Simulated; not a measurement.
The calculation used DFT PBE, scalar-relativistic, plane waves, PAW. All cells share a 420 eV cutoff and Γ-centred k meshes spaced at most about 0.3 Å⁻¹ (about 0.25 or finer for metals, 2π included). No spin polarisation.

These are static total energies at zero pressure.

Two forms of Si3As2 were relaxed alike.

A. Space group R-3m (No. 166), trigonal, a = 3.850 Å, c = 24.160 Å. Si on a site of symmetry 3m has 1 As at 2.35 Å and 3 Si at 2.37 Å; Si on a site of symmetry -3m has 6 As at 2.56 Å; As has 1 Si at 2.35 Å and 3 Si at 2.56 Å.

B. Space group Pmmm (No. 47), orthorhombic, a = 3.000 Å, b = 6.691 Å, c = 8.102 Å. Si on a site of symmetry m2m is surrounded by 2 As at 2.39 Å, 2 Si at 2.39 Å and 3 Si at 2.97–3.00 Å; Si on a site of symmetry mmm has 4 Si at 2.39 Å and 2 Si at 3.00 Å; As has 2 Si at 2.39 Å.

Problem. Which is lower in energy, and by how much?

Solution. A is lower, by 0.36 eV/atom. A has space group R-3m (No. 166), 20.7 Å³/atom and no gap on its mesh; B has space group Pmmm (No. 47), 32.5 Å³/atom and no gap. Counting As atoms around Si (those within 1.25 times the shortest such distance or 1.15 times the sum of covalent radii; the shortest distance is added where it is long for a bond; a slash parts the counts of unlike sites), A has Si 1/6 and B has Si 2/8 from 4.1 Å. A holds Si–Si nets (shortest 2.37 Å); B holds Si–Si chains (shortest 2.39 Å). Even the lower one lies +0.10 eV/atom against the reference forms of the elements (uncorrected), so neither is stable at this level. Origin: A, invented, then shaken at random and relaxed again; B, invented.

No dispersion correction is applied, so the spacing and binding between layers, chains or molecules are poorly described (Pmmm), and this can change margins and order among such cells. Cells relaxed within their symmetry can be saddle points.

The 0.36 eV/atom preference for A probably reflects better directional bonding, although missing dispersion attraction in the much more open B could account for part of it. In A, the Si in the nets has one As and three Si neighbours at ordinary single-bond lengths, which suits sp³ bonding. In B, the mmm site forces the four Si neighbours at 2.39 Å into one plane, so that atom cannot adopt a tetrahedral arrangement despite its normal bond lengths.

A still makes a compromise: its other Si has six As neighbours at 2.56 Å, long for a Si–As single bond. Four valence orbitals on Si cannot form six full two-centre bonds, which suggests delocalised, weaker bonding and may help explain why A lies above the elements. The missing gap does not establish that A is a metal, since PBE can close a small gap. Nor does the result exclude a stable Si3As2 with another structure, for instance one combining tetrahedral Si with three-coordinate As, as in known silicon arsenides.
